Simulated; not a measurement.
Level of theory: DFT PBE, scalar-relativistic, plane waves, PAW. Cutoff 420 eV, Γ-centred meshes of about 0.25 Å⁻¹ or finer for metals and 0.3 Å⁻¹ for insulators (2π included), Gaussian smearing. No spin polarisation.

All energies are static (0 K, no zero-point motion).

Two forms of ZnGe2N2 were relaxed alike.

A.

```yaml
crystal:
  lattice:
    - [3.12542, 0.00000, 0.00000]
    - [-1.56271, 2.70670, 0.00000]
    - [0.00000, 0.00000, 8.03070]
  atoms:
    - { symbol: Zn, position: [0.00000, 0.00000, 0.00000] }
    - { symbol: Ge, position: [0.33333, 0.66667, 0.35662] }
    - { symbol: Ge, position: [0.66667, 0.33333, 0.64338] }
    - { symbol: N, position: [0.00000, 0.00000, 0.75357] }
    - { symbol: N, position: [0.00000, 0.00000, 0.24643] }
```

B.

```yaml
crystal:
  lattice:
    - [-2.84753, 4.46807, 2.76934]
    - [2.84753, -4.46807, 2.76934]
    - [2.84753, 4.46807, -2.76934]
  atoms:
    - { symbol: Zn, position: [0.75000, 0.75000, 0.00000] }
    - { symbol: Zn, position: [0.25000, 0.25000, 0.00000] }
    - { symbol: Ge, position: [0.84388, 0.46152, 0.30540] }
    - { symbol: Ge, position: [0.15612, 0.53848, 0.69460] }
    - { symbol: Ge, position: [0.34388, 0.03848, 0.38236] }
    - { symbol: Ge, position: [0.65612, 0.96152, 0.61764] }
    - { symbol: N, position: [0.65202, 0.62816, 0.28018] }
    - { symbol: N, position: [0.34798, 0.37184, 0.71983] }
    - { symbol: N, position: [0.15202, 0.87184, 0.02386] }
    - { symbol: N, position: [0.84798, 0.12816, 0.97614] }
```

**Question.** Which is lower in energy, and by how much?

**Answer.** A is lower, by 22 meV/atom. A has space group P-3m1 (No. 164), 13.6 Å³/atom and no gap on its mesh; B has space group Ibam (No. 72), 14.1 Å³/atom and no gap. Counting N atoms around Ge and Zn (those within 1.25 times the shortest such distance or 1.15 times the sum of covalent radii), A has Zn 2, Ge 3 and B has Zn 4, Ge 2. The denser one is the lower, and pressure would at first widen the difference. Even the lower one lies +0.23 eV/atom against the reference forms of the elements (uncorrected), so neither is stable at this level. In A, Zn has 2 N at 1.98 Å; around Ge lie 3 N at 2.01 Å; around N lie 1 Zn at 1.98 Å and 3 Ge at 2.01 Å. In B, Zn is surrounded by 4 N at 2.07 Å; Ge has 2 N at 1.90–1.96 Å; around N lie 2 Ge at 1.90–1.96 Å and 2 Zn at 2.07 Å. Both come from trial cells of a structure search, whose lowest cell (Cmc2_1, 20.0 Å³/atom) lies 30 meV/atom below the lower of the two.

The k mesh leaves some 4 meV/atom of noise in the energy of each metallic cell. The zero gap of P-3m1, Ibam may come from the functional, which often closes small gaps. Cells relaxed within their symmetry can be saddle points. Some structure types and database cells were kept out of the candidates from the start, so a known form may be missing.

Cost: 3 of the runs behind this (PBE cell relaxation; inputs of 5 to 10 atoms) needed 81 s to 10 min of wall time each, on one thread of Intel Xeon at 2.7 GHz. Launch command: `dft run input.yaml --threads 1 --pin off --max-ram 2560MiB --backend cpu --events-out ev --progress --plain --runs-dir out`. The hosts were shared, and the program was a development build.
